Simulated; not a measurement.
**4 guesses for Si4IrPt and where they end**

Level of theory: DFT PBE, scalar-relativistic, plane waves, PAW. All cells share a 420 eV cutoff and Γ-centred k meshes spaced at most about 0.3 Å⁻¹ (about 0.25 or finer for metals, 2π included). No spin polarisation in the final relaxations.

Each guess was relaxed in cell and atoms at zero pressure, within the symmetry of its start. All energies are static (0 K, no zero-point motion). Coordination counts Si atoms around Ir and Pt (those within 1.25 times the shortest such distance or 1.15 times the sum of covalent radii).

```json
{"guess": "1", "made from": "B4OsW type", "start group": "P-6m2", "V start (Å³/atom)": "13.4", "end group": "P-6m2", "V end (Å³/atom)": "16.1", "coordination at the end": "Ir 8, Pt 8", "gap on mesh (eV)": "0", "E over the lowest end (meV/atom)": "0"}
{"guess": "2", "made from": "random cell", "start group": "P6/mmm", "V start (Å³/atom)": "27.3", "end group": "?", "V end (Å³/atom)": "?", "coordination at the end": "?", "gap on mesh (eV)": "?", "E over the lowest end (meV/atom)": "?"}
{"guess": "3", "made from": "TbCdNi4 type", "start group": "F-43m", "V start (Å³/atom)": "14.2", "end group": "F-43m", "V end (Å³/atom)": "14.3", "coordination at the end": "Ir 12, Pt 12", "gap on mesh (eV)": "0", "E over the lowest end (meV/atom)": "642"}
{"guess": "4", "made from": "TiVB4 type", "start group": "P6/mmm", "V start (Å³/atom)": "12.6", "end group": "P6/mmm", "V end (Å³/atom)": "14.6", "coordination at the end": "Ir 12, Pt 12", "gap on mesh (eV)": "0", "E over the lowest end (meV/atom)": "542"}
```

Guess 2 as it starts:

Space group P6/mmm (No. 191). a = 4.649 Å, b = 4.649 Å, c = 8.746 Å, α = 90.00°, β = 90.00°, γ = 120.00°
```json
{"atom": "Si", "site": "2e", "symmetry": "6mm", "x": "0.0000", "y": "0.0000", "z": "0.7948"}
{"atom": "Si", "site": "2d", "symmetry": "-6m2", "x": "0.3333", "y": "0.6667", "z": "0.5000"}
{"atom": "Ir", "site": "1b", "symmetry": "6/mmm", "x": "0.0000", "y": "0.0000", "z": "0.5000"}
{"atom": "Pt", "site": "1a", "symmetry": "6/mmm", "x": "0.0000", "y": "0.0000", "z": "0.0000"}
```

Q: Predict the end of this guess and its energy over the lowest end.

A: It ends in space group P6/mmm (No. 191), with a = 4.350 Å, c = 9.227 Å, 25.2 Å³/atom and no gap. It lies 0.86 eV/atom over the lowest end, above guess 3 and so the highest of the set. Counting Si atoms around Ir and Pt, this end has Ir 8, Pt 2 and the lowest (guess 1) has Ir 8, Pt 8. This end holds Si–Si nets (shortest 2.51 Å); the lowest (guess 1) holds Si–Si bonds in all directions (shortest 2.41 Å).

```
CELL_PARAMETERS angstrom
4.34959 0.00000 0.00000
-2.17479 3.76685 0.00000
0.00000 0.00000 9.22682
ATOMIC_POSITIONS crystal
Si 0.00000 0.00000 0.76028
Si 0.00000 0.00000 0.23972
Si 0.33333 0.66667 0.50000
Si 0.66667 0.33333 0.50000
Ir 0.00000 0.00000 0.50000
Pt 0.00000 0.00000 0.00000
```

Formation energies are uncorrected and refer to the elements' standard structures at the same level.

Q: Is the lowest end bound against the elements?

A: Yes: its formation energy is −0.20 eV/atom. Whether it is stable depends on the other phases of the system, which aren't compared here.

Spin–orbit coupling, which can matter for Ir and Pt, is left out. Cells relaxed within their symmetry can be saddle points. A lower structure may well exist outside this small set. Some types were kept out of the candidates beforehand, so the set may lack a known form.

Run times: 4 of the runs behind this (PBE cell relaxation; inputs of 6 atoms) took 57 s to 1.9 min of wall time each, on one thread of Intel Xeon at 2.7 GHz. Launch command: `dft run input.yaml --threads 1 --pin off --max-ram 2560MiB --backend cpu --events-out ev --progress --plain --runs-dir out`. The hosts were shared, and the program was a development build.
